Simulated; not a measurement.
**Structure search: one Si4Ge candidate**

The calculation used DFT PBE, scalar-relativistic, plane waves, PAW. Cutoff 420 eV, Gaussian smearing, Γ-centred meshes. Cell and atoms relax first on a coarse mesh, the cell is then made exact in the group found at 0.06 to 0.08 Å, and last on a converged mesh; the steps can't lower the symmetry of their start. No spin polarisation.

The guess for Si4Ge was proposed by analogy with related compounds (R-3m, No. 166). Its size is a guess.

```cif
data_structure
_symmetry_space_group_name_H-M 'R-3m:H'
_symmetry_Int_Tables_number 166
_cell_length_a 3.8700
_cell_length_b 3.8700
_cell_length_c 47.4000
_cell_angle_alpha 90.000
_cell_angle_beta 90.000
_cell_angle_gamma 120.000
_cell_volume 614.80
loop_
_atom_site_label
_atom_site_type_symbol
_atom_site_symmetry_multiplicity
_atom_site_Wyckoff_symbol
_atom_site_fract_x
_atom_site_fract_y
_atom_site_fract_z
_atom_site_occupancy
Si1 Si 6 c 0.00000 0.00000 0.22500 1
Si2 Si 6 c 0.00000 0.00000 0.02500 1
Si3 Si 6 c 0.33333 0.66667 0.04167 1
Si4 Si 6 c 0.00000 0.00000 0.17500 1
Ge1 Ge 6 c 0.33333 0.66667 0.24167 1
```

The zero of energy is the elements' standard structures at the same level; no fitted shifts are applied.

Question: Which structure results?

Answer: The symmetry stays R-3m (No. 166). The volume per atom grows by 2.6 %, from 20.5 to 21.0 Å³. The shortest distance goes from 2.37 Å (Si–Ge and Si–Si) to 2.36 Å (Si–Si). Conventional cell: a = 3.904 Å, c = 47.801 Å. Around Si on its first site lie 1 Si at 2.36 Å and 3 Ge at 2.40 Å; around Si on its second site lie 4 Si at 2.37–2.38 Å; Si on its third site is surrounded by 3 Si at 2.38 Å and 1 Ge at 2.43 Å; around Si on its fourth site lie 4 Si at 2.36–2.38 Å; Ge is surrounded by 4 Si at 2.40–2.43 Å.

```
CELL_PARAMETERS angstrom
1.95196 1.12696 15.93356
-1.95196 1.12696 15.93356
0.00000 -2.25393 15.93356
ATOMIC_POSITIONS crystal
Si 0.22422 0.22422 0.22422
Si 0.02481 0.02481 0.02481
Si 0.37431 0.37431 0.37431
Si 0.97519 0.97519 0.97519
Si 0.62569 0.62569 0.62569
Si 0.77578 0.77578 0.77578
Si 0.17478 0.17478 0.17478
Si 0.82522 0.82522 0.82522
Ge 0.57495 0.57495 0.57495
Ge 0.42505 0.42505 0.42505
```

Question: Give its energy and gap.

Answer:

* Energy over the elements: +0.012 eV/atom
* Gap on the 12×12×12 mesh of the 10-atom cell: 0.55 eV

The formation energy is too near zero to say whether this cell lies below the elements.

The last run used Gaussian smearing of 0.02 eV. Kohn–Sham gaps at this level usually fall short of measured ones. Symmetry constrained the relaxation, so the result can be a saddle point.

Timing: 3 of the runs behind this (PBE cell relaxation; inputs of 10 atoms) took 13 s to 2 min of wall time each, on one thread of AMD EPYC 9R45 (Zen 5). Launch command: `dft run input.yaml --threads 1 --pin off --max-ram 2560MiB --backend cpu --events-out ev --progress --plain --runs-dir out`. The hosts were shared, so the times are rough. The program was a development build.
